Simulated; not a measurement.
**IrS2: relaxation**

Input:

```yaml
crystal:
  lattice:
    - [5.674463, 0.0, 0.0]
    - [0.0, 5.674463, 0.0]
    - [0.0, 0.0, 5.674463]
  atoms:
    - { symbol: Ir, position: [0.0, 0.0, 0.0] }
    - { symbol: Ir, position: [0.5, 0.0, 0.5] }
    - { symbol: Ir, position: [0.5, 0.5, 0.0] }
    - { symbol: Ir, position: [0.0, 0.5, 0.5] }
    - { symbol: S, position: [0.38, 0.38, 0.38] }
    - { symbol: S, position: [0.12, 0.62, 0.88] }
    - { symbol: S, position: [0.88, 0.12, 0.62] }
    - { symbol: S, position: [0.62, 0.88, 0.12] }
    - { symbol: S, position: [0.62, 0.62, 0.62] }
    - { symbol: S, position: [0.88, 0.38, 0.12] }
    - { symbol: S, position: [0.12, 0.88, 0.38] }
    - { symbol: S, position: [0.38, 0.12, 0.88] }
  symmetry: { tolerance: 0.0003 }
kpoints:
  mp_grid: { grid: [6, 6, 6], shift: [0, 0, 0] }
magnetization:
  spin_polarized: false
scf:
  occupations: { method: fermi_dirac, width: 0.0228 }
  lower_state_search: "off"
hamiltonian:
  pseudopotentials: { kind: paw }
  xc: pbe
basis:
  ecutwfc: 420
  fft_grid_basis: typed
relax:
  max_steps: 40
  cell: { p_target: 0.0 }
output:
  forces: true
  stress: true
  eigenvalues: true
  bader: true
  populations: true
  elf: true
  write_potential: true
  volumetric_format: npy
  dos:
    e_range: [-12, 8]
    de: 0.05
    projected: { site_lists: { Ir: [Ir], S: [S] } }
  write_density: true
checkpoint:
  read: saved_state
```

The command:

```bash
dft run input.yaml --threads 2 --pin off --max-ram 3584MiB --backend cpu --events-out ev --progress --plain --runs-dir out
```

Origin of the cell: a known structure type with other elements, at an estimated volume, so it need not be a known compound.

The saved state is a converged single point of the same cell.

Steps («new basis» is an SCF on plane waves selected anew at the same cell):

```tsv
step	ΔF (meV/atom)	max force component (eV/Å)	P (GPa)	volume (Å³)	SCF iterations	step was
1	0.0	0.471	6.30	182.72	6	accepted
2	-23.7	0.368	0.48	188.74	6	accepted
3	-42.4	0.138	-1.39	190.77	6	accepted
4	-43.6	0.112	0.59	189.02	6	accepted
5	-45.5	0.005	-0.09	189.50	6	accepted
6	-45.6	0.000	-0.02	189.42	6	accepted
7	-45.7	0.000	-0.03	189.42	9	new basis
```

Step 1, with forces in eV/Å:

```xyz
12
Lattice="5.674 0.000 0.000 0.000 5.674 0.000 0.000 0.000 5.674" Properties=species:S:1:pos:R:3:forces:R:3 pbc="T T T" step=1
Ir    0.000    0.000    0.000    0.000    0.000    0.000
Ir    2.837    0.000    2.837    0.000    0.000    0.000
Ir    2.837    2.837    0.000    0.000    0.000    0.000
Ir    0.000    2.837    2.837    0.000    0.000    0.000
S     2.156    2.156    2.156   -0.471   -0.471   -0.471
S     0.681    3.518    4.994    0.471    0.471   -0.471
S     4.994    0.681    3.518   -0.471    0.471    0.471
S     3.518    4.994    0.681    0.471   -0.471    0.471
S     3.518    3.518    3.518    0.471    0.471    0.471
S     4.994    2.156    0.681   -0.471   -0.471    0.471
S     0.681    4.994    2.156    0.471   -0.471   -0.471
S     2.156    0.681    4.994   -0.471    0.471   -0.471
```

Step 2, with forces in eV/Å:

```xyz
12
Lattice="5.736 0.000 0.000 0.000 5.736 0.000 0.000 0.000 5.736" Properties=species:S:1:pos:R:3:forces:R:3 pbc="T T T" step=2
Ir    0.000    0.000    0.000    0.000    0.000    0.000
Ir    2.868    0.000    2.868    0.000    0.000    0.000
Ir    2.868    2.868    0.000    0.000    0.000    0.000
Ir    0.000    2.868    2.868    0.000    0.000    0.000
S     2.164    2.164    2.164   -0.368   -0.368   -0.368
S     0.704    3.572    5.032    0.368    0.368   -0.368
S     5.032    0.704    3.572   -0.368    0.368    0.368
S     3.572    5.032    0.704    0.368   -0.368    0.368
S     3.572    3.572    3.572    0.368    0.368    0.368
S     5.032    2.164    0.704   -0.368   -0.368    0.368
S     0.704    5.032    2.164    0.368   -0.368   -0.368
S     2.164    0.704    5.032   -0.368    0.368   -0.368
```

Step 3, with forces in eV/Å:

```xyz
12
Lattice="5.757 0.000 0.000 0.000 5.757 0.000 0.000 0.000 5.757" Properties=species:S:1:pos:R:3:forces:R:3 pbc="T T T" step=3
Ir    0.000    0.000    0.000    0.000    0.000    0.000
Ir    2.878    0.000    2.878    0.000    0.000    0.000
Ir    2.878    2.878    0.000    0.000    0.000    0.000
Ir    0.000    2.878    2.878    0.000    0.000    0.000
S     2.134    2.134    2.134   -0.138   -0.138   -0.138
S     0.744    3.623    5.012    0.138    0.138   -0.138
S     5.012    0.744    3.623   -0.138    0.138    0.138
S     3.623    5.012    0.744    0.138   -0.138    0.138
S     3.623    3.623    3.623    0.138    0.138    0.138
S     5.012    2.134    0.744   -0.138   -0.138    0.138
S     0.744    5.012    2.134    0.138   -0.138   -0.138
S     2.134    0.744    5.012   -0.138    0.138   -0.138
```

Step 4, with forces in eV/Å:

```xyz
12
Lattice="5.739 0.000 0.000 0.000 5.739 0.000 0.000 0.000 5.739" Properties=species:S:1:pos:R:3:forces:R:3 pbc="T T T" step=4
Ir    0.000    0.000    0.000    0.000    0.000    0.000
Ir    2.869    0.000    2.869    0.000    0.000    0.000
Ir    2.869    2.869    0.000    0.000    0.000    0.000
Ir    0.000    2.869    2.869    0.000    0.000    0.000
S     2.092    2.092    2.092    0.112    0.112    0.112
S     0.777    3.647    4.962   -0.112   -0.112    0.112
S     4.962    0.777    3.647    0.112   -0.112   -0.112
S     3.647    4.962    0.777   -0.112    0.112   -0.112
S     3.647    3.647    3.647   -0.112   -0.112   -0.112
S     4.962    2.092    0.777    0.112    0.112   -0.112
S     0.777    4.962    2.092   -0.112    0.112    0.112
S     2.092    0.777    4.962    0.112   -0.112    0.112
```

Step 7, with forces in eV/Å:

```xyz
12
Lattice="5.743 0.000 0.000 0.000 5.743 0.000 0.000 0.000 5.743" Properties=species:S:1:pos:R:3:forces:R:3 pbc="T T T" step=7
Ir    0.000    0.000    0.000    0.000    0.000    0.000
Ir    2.871    0.000    2.871    0.000    0.000    0.000
Ir    2.871    2.871    0.000    0.000    0.000    0.000
Ir    0.000    2.871    2.871    0.000    0.000    0.000
S     2.110    2.110    2.110    0.000    0.000    0.000
S     0.761    3.633    4.982    0.000    0.000    0.000
S     4.982    0.761    3.633    0.000    0.000    0.000
S     3.633    4.982    0.761    0.000    0.000    0.000
S     3.633    3.633    3.633    0.000    0.000    0.000
S     4.982    2.110    0.761    0.000    0.000    0.000
S     0.761    4.982    2.110    0.000    0.000    0.000
S     2.110    0.761    4.982    0.000    0.000    0.000
```

```yaml
Free_energy_lowered_by: 45.7 meV/atom
Volume_change: 3.67 %
Final_pressure: -0.03 GPa
Relaxation_steps_listed: 7
Formation_energy_elements_under_the_same_functional_gases_as_molecules_uncorrected: -0.298 eV/atom
```

Caveats: no moments, though an odd count or open d shells may carry them; no spin-orbit coupling, though heavy elements are present; the relaxation held the start's symmetry, so the end may be a saddle point.

The run took 2 min on 2 threads of Arm Neoverse V2 (shared host), peak memory 0.62 GiB, from a saved density.
